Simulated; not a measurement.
Theory: DFT PBE, scalar-relativistic, plane waves, PAW. Settings: cutoff 420 eV, Γ-centred meshes spaced at most about 0.3 Å⁻¹, and about 0.25 Å⁻¹ or finer for metals (2π included), Gaussian smearing. No spin polarisation in the final relaxations.

All energies are static (0 K, no zero-point motion).

Two forms of SnO3 were relaxed alike.

A.

```
Sn O
1.0
     3.42651    0.00000    0.00000
     0.00000    3.42651    0.00000
     0.00000    0.00000    3.42651
Sn O
1 3
Direct
  0.00000 0.00000 0.00000
  0.00000 0.50000 0.50000
  0.50000 0.00000 0.50000
  0.50000 0.50000 0.00000
```

B.

```
Sn O
1.0
     4.46430    0.00000    0.00000
    -2.23215    3.86619    0.00000
     0.00000    0.00000    5.08524
Sn O
2 6
Direct
  0.66667 0.33333 0.25000
  0.33333 0.66667 0.75000
  0.33997 0.16998 0.75000
  0.83002 0.16998 0.75000
  0.83002 0.66003 0.75000
  0.66003 0.83002 0.25000
  0.16998 0.83002 0.25000
  0.16998 0.33997 0.25000
```

Question: Which would you expect to be lower, and how large is the difference?

Answer: B is lower, by 191 meV/atom. A has space group Pm-3m (No. 221), 10.1 Å³/atom and no gap on its mesh; B has space group P6_3/mmc (No. 194), 11.0 Å³/atom and a gap of 0.42 eV. Counting O atoms around Sn (those within 1.25 times the shortest such distance or 1.15 times the sum of covalent radii; the shortest distance is added where it is long for a bond), A has Sn 12 from 2.4 Å and B has Sn 6. Even the lower one lies +0.15 eV/atom against the reference forms of the elements (uncorrected), a margin that errors in the energy of the gaseous reference can exceed. In A, Sn is surrounded by 12 O at 2.42 Å; O has 4 Sn at 2.42 Å and 8 O at 2.42 Å. In B, Sn has 6 O at 2.23 Å and 6 O at 2.84 Å; around O lie 4 O at 2.19–2.28 Å, 2 Sn at 2.23 Å, 2 Sn at 2.84 Å and 4 O at 2.86 Å. Both come from invented guesses. A third cell relaxed alike, in Pm-3n, lies 299 meV/atom below the lower of the two.

Weakly bound directions are ill-defined at this level, which has no dispersion term (P6_3/mmc), and this can change margins and order among such cells. Kohn–Sham gaps at this level usually fall short of measured ones. A magnetic state wasn't ruled out in cells without spin, among them Pm-3m. Cells relaxed within their symmetry can be saddle points.

B's advantage of 191 meV/atom probably comes from loosening a crowded packing. Both cells stack the same flat SnO3 layers, with Sn at the centre of a hexagon of O. In B the layers move apart and contract in-plane, so six Sn–O contacts shorten from 2.42 to 2.23 Å while the other six lengthen to 2.84 Å. Even the shorter ones are long for Sn(IV)–O, and a planar hexagon is a poor substitute for the octahedron tin prefers.

Both forms also share an electronic problem. Tin has only four valence electrons to give, too few to turn three O atoms into oxide ions, and the shortest O–O distance, 2.19 Å, is far too long for a peroxide bond that would make up the shortfall. The O 2p states should therefore be partly empty, which fits the missing gap in A; the gap in B suggests that the empty states there have split off.

B is thus only the better of two poor guesses, as the Pm-3n cell confirms. Decomposition into SnO2 and oxygen, the natural test for this composition, remains unexamined.

Time and hardware: 3 of the runs behind this (PBE cell relaxation; inputs of 4 to 8 atoms) took 26 to 99 s of wall time each, on one thread of Intel Xeon Platinum 8375C (Ice Lake). Launch command: `dft run input.yaml --threads 1 --pin off --max-ram 2560MiB --backend cpu --events-out ev --progress --plain --runs-dir out`. The hosts were shared with other jobs. The program was a development build.
